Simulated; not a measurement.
Here is an unrelaxed guess for InP.

```xyz
8
Lattice="7.9445 0.0000 0.0000 0.0000 4.5235 0.0000 0.0000 0.0000 4.2831" Properties=species:S:1:pos:R:3 pbc="T T T"
In    5.9584    0.0000    1.5223
In    0.0000    2.2617    0.0000
In    1.9861    0.0000    2.7609
In    3.9722    2.2617    0.0000
P     5.9584    2.2617    2.7609
P     0.0000    0.0000    0.0000
P     1.9861    2.2617    1.5223
P     3.9722    0.0000    0.0000
```

Level of theory: DFT PBE, scalar-relativistic, plane waves, PAW. Cutoff 420 eV; k points 2×4×4 on the computed 8-atom cell (Γ-centred); Gaussian smearing, width 0.10 eV; no spin polarisation.

Energies over the elements count from the elements' standard structures at the same level, with no fitted energy shifts. The references include black phosphorus.

Task: Estimate its pressure, forces and energy as it stands.

Result: The pressure is 24.6 GPa (the mean over three directions, positive in compression), the largest force is 2.01 eV/Å, and the energy is +0.62 eV/atom against the elements. The shortest distance is 2.26 Å.

Task: How much does it gain on relaxing, and where does it end?

Result: Relaxing gains about 0.61 eV/atom (the start's value is from the coarse mesh, so the gain is rough) in 18 ionic steps and ends at 0.00 eV/atom on the finer mesh. The symmetry goes from Pmma (No. 51) to Fm-3m (No. 225), and the primitive cell from 8 to 2 atoms. The end has the rock salt type. The volume per atom grows by 10.4 %, from 19.2 to 21.2 Å³. The shortest distance goes from 2.26 Å (In–P) to 2.77 Å (In–P). Conventional cell: a = 5.538 Å. Around In lie 6 P at 2.77 Å; P is surrounded by 6 In at 2.77 Å.

The last run used a 6×8×10 mesh (in the run's order of axes) for its 8-atom cell and Gaussian smearing of 0.10 eV. For metals, differences of a few meV/atom aren't resolved. The reference form of P is held partly by dispersion forces, which this level lacks. The relaxation can't lower the symmetry of the start. A later test with randomly moved atoms came back to the same energy, though modes that don't fit the test's cell weren't probed.

Wall times with 8 atoms in the input, where recorded: PBE single point, 8.2 s; PBE cell relaxation (2 runs), 1.9 to 7.4 min each. They ran on one thread of Arm Neoverse V1. Launch command: `dft run input.yaml --threads 1 --pin off --max-ram 2560MiB --backend cpu --events-out ev --progress --plain --runs-dir out`. This isn't a like-for-like benchmark. The hosts were shared, and the program was a development build.
